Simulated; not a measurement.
The calculation used DFT PBE, scalar-relativistic, plane waves, PAW. Settings: cutoff 420 eV, Γ-centred meshes spaced at most about 0.3 Å⁻¹, and about 0.25 Å⁻¹ or finer for metals (2π included), Gaussian smearing. No spin polarisation.

Temperature and zero-point effects are left out.

Compare these two cells of H3Rh, each relaxed at this level.

1.

```cif
data_structure
_symmetry_space_group_name_H-M 'Fm-3m'
_symmetry_Int_Tables_number 225
_cell_length_a 4.5204
_cell_length_b 4.5204
_cell_length_c 4.5204
_cell_angle_alpha 90.000
_cell_angle_beta 90.000
_cell_angle_gamma 90.000
_cell_volume 92.37
loop_
_atom_site_label
_atom_site_type_symbol
_atom_site_symmetry_multiplicity
_atom_site_Wyckoff_symbol
_atom_site_fract_x
_atom_site_fract_y
_atom_site_fract_z
_atom_site_occupancy
H1 H 4 b 0.50000 0.00000 0.00000 1
H2 H 8 c 0.25000 0.75000 0.75000 1
Rh1 Rh 4 a 0.00000 0.00000 0.00000 1
```

2.

```cif
data_structure
_symmetry_space_group_name_H-M 'P6_3/mmc'
_symmetry_Int_Tables_number 194
_cell_length_a 3.1380
_cell_length_b 3.1380
_cell_length_c 5.6815
_cell_angle_alpha 90.000
_cell_angle_beta 90.000
_cell_angle_gamma 120.000
_cell_volume 48.45
loop_
_atom_site_label
_atom_site_type_symbol
_atom_site_symmetry_multiplicity
_atom_site_Wyckoff_symbol
_atom_site_fract_x
_atom_site_fract_y
_atom_site_fract_z
_atom_site_occupancy
H1 H 2 b 0.00000 0.00000 0.25000 1
H2 H 4 f 0.33333 0.66667 0.57894 1
Rh1 Rh 2 c 0.33333 0.66667 0.25000 1
```

Problem. Which form is favoured at zero pressure, and by what margin per atom?

Solution. Cell 2 is lower, by 244 meV/atom. Cell 1 has the BiF3 (D0_3) type, space group Fm-3m (No. 225), 5.8 Å³/atom and no gap on its mesh; cell 2 has the Na3As type, space group P6_3/mmc (No. 194), 6.1 Å³/atom and no gap. Counting H atoms around Rh (those within 1.25 times the shortest such distance or 1.15 times the sum of covalent radii; a plus sign parts nearer from farther groups), cell 1 has Rh 8+6 and cell 2 has Rh 5+6. The lower one is the more open, so pressure narrows the difference. Even the lower one lies +0.24 eV/atom against the reference forms of the elements (uncorrected), so neither is stable at this level. Both come from invented guesses. The lowest form computed isn't among them: it has the Cu3Au (L1_2) type, space group Pm-3m (No. 221), 5.7 Å³/atom and lies 20 meV/atom below the best shown.

With hydrogen, zero-point motion can shift such differences by 10 meV/atom or more. Cells relaxed within their symmetry can be saddle points. Some structure types and database cells were kept out of the candidates from the start, so a known form may be missing.
